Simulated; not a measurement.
## Vibrational response of AlGaAsN

Method: DFT PBEsol, scalar-relativistic, plane waves, PAW. Settings: 420 eV plane-wave cutoff, Γ-centred 12×12×12 mesh, Fermi-Dirac smearing of 0.15 eV. No spin polarisation. Phonons by linear response, acoustic sum rule imposed.

The cell, relaxed at this level:
```
Al Ga As N
1.0
     1.78213    1.02891    5.98553
    -1.78213    1.02891    5.98553
     0.00000   -2.05782    5.98553
Al Ga As N
1 1 1 1
Direct
  0.98144 0.98144 0.98144
  0.51353 0.51353 0.51353
  0.37813 0.37813 0.37813
  0.87691 0.87691 0.87691
```

The cell was built by swapping an element in a database structure (itself possibly hypothetical) and relaxing; it need not be the stable form of this composition. In a metal, frequencies and elastic constants depend on the k mesh and the smearing, soft modes and shear constants most.

Optical modes at Γ; i marks an imaginary frequency:
```
frequency (cm⁻¹) degeneracy
              91           2
             254           1
             325           2
             345           1
             372           2
             663           1
```

All 9 optical modes at Γ are real: no displacement of atoms at fixed cell lowers the energy to second order. Strains and modes at other wave vectors aren't tested by this run.

Cost: 1 run of about 15 core-minutes, on Intel Xeon Platinum 8488C (Sapphire Rapids) (shared hosts).